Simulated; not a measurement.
Theory: DFT PBE, scalar-relativistic, plane waves, PAW. All cells share a 420 eV cutoff and Γ-centred k meshes spaced about 0.3 Å⁻¹ or finer (0.25 for metals, 2π included). No spin polarisation.

This relaxed Ca2Al3O3 cell comes from a structure search over trial cells.

```cif
data_structure
_symmetry_space_group_name_H-M 'P4/nmm:1'
_symmetry_Int_Tables_number 129
_cell_length_a 3.7430
_cell_length_b 3.7430
_cell_length_c 17.1375
_cell_angle_alpha 90.000
_cell_angle_beta 90.000
_cell_angle_gamma 90.000
_cell_volume 240.09
loop_
_atom_site_label
_atom_site_type_symbol
_atom_site_symmetry_multiplicity
_atom_site_Wyckoff_symbol
_atom_site_fract_x
_atom_site_fract_y
_atom_site_fract_z
_atom_site_occupancy
Ca1 Ca 2 c 0.50000 0.00000 0.57276 1
Ca2 Ca 2 c 0.00000 0.50000 0.23047 1
Al1 Al 2 a 0.00000 0.00000 0.00000 1
Al2 Al 2 c 0.00000 0.50000 0.88591 1
Al3 Al 2 c 0.50000 0.00000 0.33526 1
O1 O 2 c 0.50000 0.00000 0.44098 1
O2 O 4 f 0.50000 0.50000 0.31675 1
```

Problem. Does it survive phonon and random-displacement tests?

Solution. As far as tested, yes. The phonons at Γ show no imaginary mode. (Phonon run: 8×8×2 k mesh, Gaussian smearing of 0.10 eV.) After random moves of the atoms it relaxes back. Other q points weren't tested. The optical modes at Γ run from 80 to 720 cm⁻¹. Around Ca on its first site lie 1 O at 2.26 Å, 8 O at 2.66 Å and 4 Al at 3.08 Å; Ca on its second site has 4 O at 2.39 Å and 8 Al at 3.20–3.31 Å; Al on a site of symmetry -4m2 has 8 Al at 2.65–2.71 Å; O on a site of symmetry 4mm is surrounded by 1 Al at 1.81 Å, 1 Ca at 2.26 Å and 4 Ca at 2.66 Å; 3 more sites not described.

Phonons of metals hang on the k mesh and the smearing.

Wall-clock times, where recorded: PBE cell relaxation (16 atoms), 3.7 min on one thread; PBE phonon run, 8.5 min on 3 threads. They ran on Arm Neoverse V1. Launch command of the longer: `dft run input.yaml --threads 3 --pin off --max-ram 7680MiB --backend cpu --events-out ev --progress --plain --runs-dir out`. The times give a sense of scale, and aren't a controlled comparison. The hosts were shared with other jobs. The program was a development build.
